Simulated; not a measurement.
## Al: computed properties

The calculation used DFT PBE, scalar-relativistic, plane waves, PAW.

Cutoff 420 eV; k points 26×26×26 on the computed 1-atom cell (Γ-centred); Gaussian smearing, width 0.10 eV; no spin polarisation.

The structure is relaxed at this level of theory with its symmetry kept, and needn't be the ground state of this composition.

```yaml
crystal:
  lattice:
    - [-1.42912, 1.42895, 2.02020]
    - [1.42912, -1.42895, 2.02020]
    - [1.42912, 1.42895, -2.02020]
  atoms:
    - { symbol: Al, position: [0.50000, 0.50000, 0.00000] }
```

| Item | Value |
| --- | --- |
| Space group | Fm-3m (No. 225) |
| Volume per atom | 16.50 Å³ |
| Energy over the standard state (uncorrected) | 0.000 eV/atom |
| Kohn–Sham band gap | none (metal) |
| Density of states at the Fermi level | 0.4 states/eV per cell |
| Orbital (Löwdin) character within 0.5 eV of the Fermi level | Al 3p 64 %, Al 3s 31 %, unprojected 6 % |
| Bader charge by site (e) | Al (1 in the cell) 0.00 |

The cell was reached from a generator's guess, though it ends in a space group that the Crystallography Open Database lists for this formula. Löwdin shares on free-atom orbitals overweight diffuse shells.

Wall times, where recorded: PBE single point, 33 s; PBE cell relaxation, 82 s. They ran on one thread of Arm Neoverse V2. Launch command: `dft run input.yaml --threads 1 --pin off --max-ram 2560MiB --backend cpu --events-out ev --progress --plain --runs-dir out`. Each time covers all that its run computed. The hosts were shared, so the times are rough. The program was a development build.
